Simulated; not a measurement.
# ScSi: a trial structure relaxed, part 2 of 2

Where does this trial cell of ScSi go when cell and atoms are let free?

DFT PBE, scalar-relativistic, plane waves, PAW. Earlier steps stand in the parts before.

**5. Full relaxation**

The end of the coarse run is made exact in the group found at a tolerance of 0.06 Å and reduced to its primitive cell.

Input file input.yaml:

```yaml
crystal:
  lattice:
    - [0.0, 3.2913091852, 3.2913091852]
    - [3.2913091852, 0.0, 3.2913091852]
    - [3.2913091852, 3.2913091852, 0.0]
  atoms:
    - { symbol: Sc, position: [0.5, 0.5, 0.5] }
    - { symbol: Sc, position: [0.75, 0.75, 0.75] }
    - { symbol: Si, position: [0.25, 0.25, 0.25] }
    - { symbol: Si, position: [0.0, 0.0, 0.0] }
basis:
  ecutwfc: 420
kpoints:
  mp_grid: { grid: [12, 12, 12] }
hamiltonian:
  xc: pbe
scf:
  occupations: { method: gaussian, width: 0.1 }
output:
  forces: true
  stress: true
  eigenvalues: true
  write_density: true
  write_potential: true
  elf: true
  volumetric_format: npy
relax:
  adjacent_minimum: "off"
  f_tol: 0.01
  max_steps: 80
  cell: { stress_tol: 0.05 }
```

Run with:

```console
$ dft run input.yaml --threads 1 --pin off --max-ram 2048MiB --backend cpu --events-out ev --progress --plain --runs-dir out
```

Standard output, shortened:

```text
Warning: RAYON_NUM_THREADS=1 ignored (pool sized by the plan → 1); use --threads N
[...]
Pseudopotentials: kind: paw
Pseudopotential: Sc, paw, valence charge 11, recommended cutoff 420 eV (normal), Sc.paw
Pseudopotential: Si, paw, valence charge 4, recommended cutoff 420 eV (normal), Si.paw
Functional definition: PBE
[...]
Crystal: 4 atoms, lattice volume = 71.308 Å³
Basis set: ecut = 420 eV, 1411 PW (Γ), exchange–correlation on 64×64×64 points (8 copies of the dense FFT grid, shifted against one another)
Bands: 19, of which v1, the nominal top of the filled ones, is band 15 counted from 1 (14 counted from 0)
Symmetry: 48 space group operations
Space group: Fd-3m (ITA 227), of the structure as read, at distance tolerance 4.1e-5 Å
k-points: 72 of 1728
[...]
SCF iter   1: F=—  HF=-5543.144348 eV  |F-HF|=—  |Δ(HF+E_count)|=         —  Δρ=3.73e-3  dr2=4.76e-3  ethr=1.77e-3  ⟨swp⟩=5.3  Hψ=6626  notcnv=0
[...]
       -0.000000      -0.000000      -0.046833
  P = ⅓ Tr σ = -0.0468 GPa (-0.468 kbar)
--- Band table (eV; the first three rows and the last of 72) ---
  k-point 0: bands = ["-38.5101", "-38.3185", "-17.2913", "-17.2913", "-17.2913", "-16.9395", "-16.9395", "-16.9395", "0.3040", "8.2249", "8.5267", "8.5267", "8.5267", "9.5100", "9.5100", "9.5100", "10.1215", "10.1215", "13.5228"]
[...]
--- Relaxed structure (2 steps of the walk, 2 accepted, 1 SCFs on fresh bases) ---
  F+E_penalty+E_count = -5543.14550479 eV   max|allowed force component| = 3.574e-16 eV/Å   (the final SCF, on the basis selected at the relaxed cell)
  cell:  # Å, volume = 71.4323 Å³
    - [-6.209984665091499e-35, 3.2932265198863906, 3.2932265198863906]
    - [3.2932265198863906, -3.503068272615718e-35, 3.2932265198863906]
    - [3.2932265198863906, 3.2932265198863906, -5.254602408923577e-35]
  atoms:
    - { symbol: Sc, position: [0.5, 0.5, 0.5] }
    - { symbol: Sc, position: [0.75, 0.75, 0.75] }
    - { symbol: Si, position: [0.25, 0.25, 0.25] }
    - { symbol: Si, position: [-3.4438879958463295e-35, -4.723917162444081e-35, -2.4381507935195275e-36] }
```

Run time: 19 s. Hardware: 1 thread of Arm Neoverse V2, shared host; peak memory 0.39 GiB.

The steps of the relaxation:

| step | E - E(step 1) (eV/cell) | largest force component (eV/Å) | pressure (GPa) | volume (Å³) |
| --- | --- | --- | --- | --- |
| 1 | 0.0000 | 0.0000 | 0.08 | 71.31 |
| 2 | 0.0000 | 0.0000 | -0.05 | 71.43 |
| 3 | 0.0000 | 0.0000 | -0.05 | 71.43 |

Step 1 is the start. Step 3 repeats the geometry before it on a plane-wave basis chosen anew for that cell, so its energy need not be comparable with the rows above.

Lengths and angles in the start's conventional setting:

|  | before | after | change |
| --- | --- | --- | --- |
| a (Å) | 6.583 | 6.586 | +0.1 % |
| b (Å) | 6.583 | 6.586 | +0.1 % |
| c (Å) | 6.583 | 6.586 | +0.1 % |
| volume (Å³/atom) | 17.83 | 17.86 | +0.2 % |
| shortest distance (Å) | 2.850 | 2.852 | +0.1 % |
| space group (0.01 Å) | Fd-3m | Fd-3m | same |

Forces and stress were held to the start's 48 operations: a distortion of lower symmetry was not tested.

Axes a, b and c in the maps are those of this run's conventional cell (a, b, c = 6.586, 6.586, 6.586 Å).

Density in a lattice plane of the grid's cell (edges 6.59 and 6.59 Å, at 0.000 of the third edge), which holds Sc and Si.

Ten even steps from '0' (0.04 e/Å³) to '9' (7.46 e/Å³):
```
000000000037873000000000
000000000012321000000000
000000000000000000000000
000000000000000000000000
000000000000000000000000
000000000000000000000000
000000000000000000000000
321000000000000000000012
873000000000000000000037
995100000000000000000159
873000000000000000000037
321000000000000000000012
000000000000000000000000
000000000000000000000000
000000000000000000000000
000000000000000000000000
000000000000000000000000
000000000012321000000000
000000000037873000000000
000000000159995100000000
```
Columns run along the first of these edges and rows up along the second, over one cell in 24 and 20 even steps from the bottom left corner. Atoms in the plane (fractional): Sc at (0.00, 0.50), Sc at (0.50, 0.00), Si at (0.00, 0.00), Si at (0.50, 0.50).

ELF in the same plane.

Values, 12 rows by 12 columns:
```
0.47 0.68 0.63 0.37 0.11 0.58 0.71 0.59 0.11 0.38 0.63 0.68
0.71 0.63 0.44 0.38 0.29 0.11 0.12 0.11 0.29 0.38 0.44 0.63
0.38 0.38 0.38 0.38 0.38 0.37 0.38 0.38 0.38 0.38 0.38 0.38
0.13 0.11 0.29 0.38 0.44 0.63 0.71 0.63 0.44 0.38 0.29 0.11
0.70 0.58 0.11 0.38 0.63 0.68 0.47 0.68 0.63 0.38 0.11 0.59
0.00 0.70 0.13 0.38 0.71 0.47 0.67 0.47 0.71 0.38 0.12 0.71
0.71 0.59 0.11 0.38 0.63 0.68 0.47 0.68 0.63 0.37 0.11 0.58
0.12 0.11 0.29 0.38 0.44 0.63 0.71 0.63 0.44 0.38 0.29 0.11
0.38 0.38 0.38 0.38 0.38 0.38 0.38 0.38 0.38 0.38 0.38 0.37
0.71 0.63 0.44 0.38 0.29 0.11 0.13 0.11 0.29 0.38 0.44 0.63
0.47 0.68 0.63 0.38 0.11 0.59 0.70 0.58 0.11 0.38 0.63 0.68
0.67 0.47 0.71 0.38 0.12 0.71 0.00 0.70 0.13 0.38 0.71 0.47
```
Columns run along the first of these edges and rows up along the second, over one cell in 12 and 12 even steps from the bottom left corner. Atoms in the plane (fractional): Sc at (0.00, 0.50), Sc at (0.50, 0.00), Si at (0.00, 0.00), Si at (0.50, 0.50).

Both are smooth fields of the valence electrons: close to the nuclei they are not physical.

Outside the cores ELF peaks at 0.82 on the Si–Sc line, 1.0 Å from Si.

**6. Variant: basis.precision f64, n_extra_bands 8, preconditioner resta, eigensolver.kind davidson**

Input file input.yaml:

```yaml
crystal:
  lattice:
    - [0.0, 3.2932265199, 3.2932265199]
    - [3.2932265199, 0.0, 3.2932265199]
    - [3.2932265199, 3.2932265199, 0.0]
  atoms:
    - { symbol: Sc, position: [0.5, 0.5, 0.5] }
    - { symbol: Sc, position: [0.75, 0.75, 0.75] }
    - { symbol: Si, position: [0.25, 0.25, 0.25] }
    - { symbol: Si, position: [0.0, 0.0, 0.0] }
basis:
  ecutwfc: 420
  precision: f64
kpoints:
  mp_grid: { grid: [12, 12, 12] }
hamiltonian:
  xc: pbe
scf:
  occupations: { method: gaussian, width: 0.1 }
  n_extra_bands: 8
  mixing: { preconditioner: resta }
  eigensolver: { kind: davidson }
output:
  forces: true
  eigenvalues: true
  stress: true
```

Run with:

```console
$ dft run input.yaml --threads 1 --pin off --max-ram 2048MiB --backend cpu --events-out ev --progress --plain --runs-dir out
```

Standard output, shortened:

```text
Warning: RAYON_NUM_THREADS=1 ignored (pool sized by the plan → 1); use --threads N
scf.n_extra_bands = 8 over 15 filled bands (N_el = 30.0): the run solves 23 bands
[...]
[... 4 set-up lines as earlier in the session ...]
[...]
Crystal: 4 atoms, lattice volume = 71.432 Å³
Basis set: ecut = 420 eV, 1411 PW (Γ), exchange–correlation on 64×64×64 points (8 copies of the dense FFT grid, shifted against one another)
Bands: 23, of which v1, the nominal top of the filled ones, is band 15 counted from 1 (14 counted from 0)
[... 2 set-up lines as earlier in the session ...]
k-points: 72 of 1728
[...]
SCF iter   1: F=—  HF=-5543.143299 eV  |F-HF|=—  |Δ(HF+E_count)|=         —  Δρ=3.79e-3  dr2=5.00e-3  ethr=1.77e-3  ⟨swp⟩=5.3  Hψ=7030  notcnv=0
[...]
SCF iter   6: F=-5543.145505 eV  HF=-5543.145505 eV  |F-HF|=1.84e-8  |Δ(HF+E_count)|=   4.80e-8  Δρ=5.51e-6  dr2=2.40e-8  ethr=8.06e-10  ⟨swp⟩=3.4  Hψ=3235  notcnv=0  defer=1
[...]
SCF converged after 6 iterations
Free energy (F): -5543.145505 eV
[...]
E sigma→0 (E₀):  -5543.135677 eV
Entropy (-TS):   -0.019657 eV (-4.914 meV/atom)
Fermi energy:    10.883884 eV
[...]
--- Forces (eV/Å), atoms counted from 1 ---
  atom   1  Sc    -0.00000000     0.00000000     0.00000000
  atom   2  Sc     0.00000000    -0.00000000    -0.00000000
  atom   3  Si     0.00000000    -0.00000000     0.00000000
  atom   4  Si     0.00000000    -0.00000000     0.00000000
[...]
--- Stress (GPa, compression-positive) ---
       -0.046673       0.000000      -0.000000
       -0.000000      -0.046673       0.000000
        0.000000      -0.000000      -0.046673
  P = ⅓ Tr σ = -0.0467 GPa (-0.467 kbar)
--- Band table (eV; the first three rows and the last of 72) ---
[... band rows left out ...]
[...]
```

Run time: 8.7 s. Hardware: 1 thread of Arm Neoverse V2, shared host; peak memory 0.35 GiB.

| run | ending | energy change | pressure (GPa) | gap (eV) | force (eV/Å) | cycles | time |
| --- | --- | --- | --- | --- | --- | --- | --- |
| step 5 | converged | 0 | 0.0 | 0.00 | 0.00 | - | 19 s |
| variant | converged | 0.0 meV/atom | 0.0 | 0.00 | 0.00 | 6 | 8.7 s |

Same state: the changed arithmetic precision, band count, mixing and solver leaves the energy within 0.5 meV/atom.

**7. What came out**

The summary covers parts 1 to 2. Changes of volume or cell count from the first structure of part 1.

| quantity | value |
| --- | --- |
| symmetry at the end (tolerance 0.05 Å) | space group Fd-3m (No. 227) |
| conventional cell | a = 6.586 Å, b = 6.586 Å, c = 6.586 Å, α = 90.00°, β = 90.00°, γ = 90.00° |
| volume | 17.86 Å³/atom |
| energy over the elements | +0.03 eV/atom |
| gap on the mesh | none (metal) |

The space group Fd-3m (No. 227) is kept, and the volume per atom shrinks by 19.0 % from the first guess. The formation energy of this structure is too near zero to say whether it is bound against the elements. No finished test with a distortion of lower symmetry is shown, so the end may be a saddle point. Other magnetic orders were not searched.
